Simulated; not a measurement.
## BaNi2P2, a known structure type with other elements, at an estimated volume

```yaml
crystal:
  lattice:
    - [0.00000, 3.85420, 0.00000]
    - [3.85420, 0.00000, 0.00000]
    - [1.92710, 1.92710, -6.13977]
  atoms:
    - { symbol: P, position: [0.35230, 0.35230, 0.29540] }
    - { symbol: P, position: [0.64770, 0.64770, 0.70460] }
    - { symbol: Ni, position: [0.75000, 0.25000, 0.50000] }
    - { symbol: Ni, position: [0.25000, 0.75000, 0.50000] }
    - { symbol: Ba, position: [0.00000, 0.00000, 0.00000] }
```

The numbers come from plane-wave PAW DFT: PBE, with U_eff = 3.38 eV on Ni d (atomic projectors), no spin polarisation, 420 eV, 7×7×7 Γ-centred k points, tetrahedron occupations. Nothing was relaxed.

Question: What happens at the Fermi level?

Answer: It is a metal, with about 4 states/eV a cell as the mean within 0.25 eV of the Fermi level, mostly P p (42 %) and Ni d (41 %).

Question: Is the cell too large or too small?

Answer: The pressure is -2.5 GPa (compression positive), so with the atoms held at these fractions the cell would first shrink; the forces are large, so a full relaxation may end otherwise. The principal stresses -3.6, -1.9, -1.9 GPa differ, so its shape would change too.

Question: Where is the largest force?

Answer: The largest is on P1 (and as large on other atoms): 1.38 eV/Å, components (0.00, 0.00, -1.38). It makes 57° with the line to a nearest neighbour, Ni3 at 2.30 Å.

Question: How is the charge shared?

Answer: Bader charges in e: Ba +1.25, Ni +0.05, P -0.68. In the mean Ba gives up most and P takes most.

Origin: a known structure type with other elements, at an estimated volume, so it need not be a known compound. Caveats: empty levels are not fully converged; no spin polarisation, so a magnetic state may lie lower; forces and stress under tetrahedra may miss the slope of the energy.

Timing: the run behind this (5 atoms in its input) needed 47 s of wall time on one thread (processor not recorded). The program was a development build.
